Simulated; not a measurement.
Crystal: ZnO.

```
Zn O
1.0
     1.43323   -3.52708    0.00000
     1.43323    3.52708    0.00000
     0.00000    0.00000    2.83849
Zn O
1 1
Direct
  0.00000 0.00000 0.00000
  0.50000 0.50000 0.50000
```

The cell was built by a generator and needn't be a form met in nature.

| Item | Value |
| --- | --- |
| Program | unnamed code |
| Task | relaxation of cell and atoms |
| Functional | PBEsol |
| Potentials or basis | built-in PAW |
| Cutoff | 420 eV (not typed: the program's choice for these potentials) |
| k mesh | 10 × 10 × 9 |
| Occupations | fermi-dirac, width 0.05 eV |
| Spin | no spin polarisation |

At the start: volume 14.35 Å³/atom.

How do energy, volume and symmetry change on relaxing?

It ends after 15 steps and the volume is 12.04 Å³/atom (-16.1 %); space group Cmmm (No. 65, to 0.05 Å).

Step by step:
| step | energy change (eV) | largest force (eV/Å) | volume (Å³) |
| --- | --- | --- | --- |
| 1 | 0.0000 | 0.0000 | 28.70 |
| 2 | -0.0207 | 0.0000 | 27.59 |
| 3 | -0.0370 | 0.0000 | 25.84 |
| 4 | -0.0419 | 0.0000 | 25.21 |
| 5 | -0.0430 | 0.0000 | 25.01 |
| 6 | -0.0437 | 0.0000 | 24.86 |
| 7 | -0.0371 | 0.0000 | 24.86 |
| 8 | -0.0417 | 0.0000 | 23.83 |
| 9 | -0.0412 | 0.0000 | 24.11 |
| 10 | -0.0408 | 0.0000 | 24.24 |
| 11 | -0.0387 | 0.0000 | 24.24 |
| 12 | -0.0395 | 0.0000 | 24.07 |
| 13 | -0.0394 | 0.0000 | 24.09 |
| 14 | -0.0394 | 0.0000 | 24.09 |
| 15 | -0.0388 | 0.0000 | 24.09 |

Final structure:
```
Zn O
1.0
     1.42898   -3.02192    0.00000
     1.42898    3.02192    0.00000
     0.00000    0.00000    2.78910
Zn O
1 1
Direct
  0.00000 0.00000 0.00000
  0.50000 0.50000 0.50000
```

Caveat: the volume moved by over 15 %; the plane-wave basis is chosen anew once the cell has moved, so the energies of steps on either side of that aren't comparable; the pressure holds a Pulay correction of +0.7 GPa for the finite cutoff; the PAW data sets come from PBE, with cores solved anew for the run's functional, which leaves a small shift of forces and pressure.

The PBEsol cell relaxation behind this (2 atoms in its input) took 51 s on 2 threads of Intel Xeon Platinum 8259CL (Skylake/Cascade Lake), with a peak memory of 0.44 GiB. Command: `dft run input.yaml --threads 2 --pin off --max-ram 5632MiB --backend cpu --events-out ev --progress --plain --runs-dir out`. The host was shared, and the program was a development build.
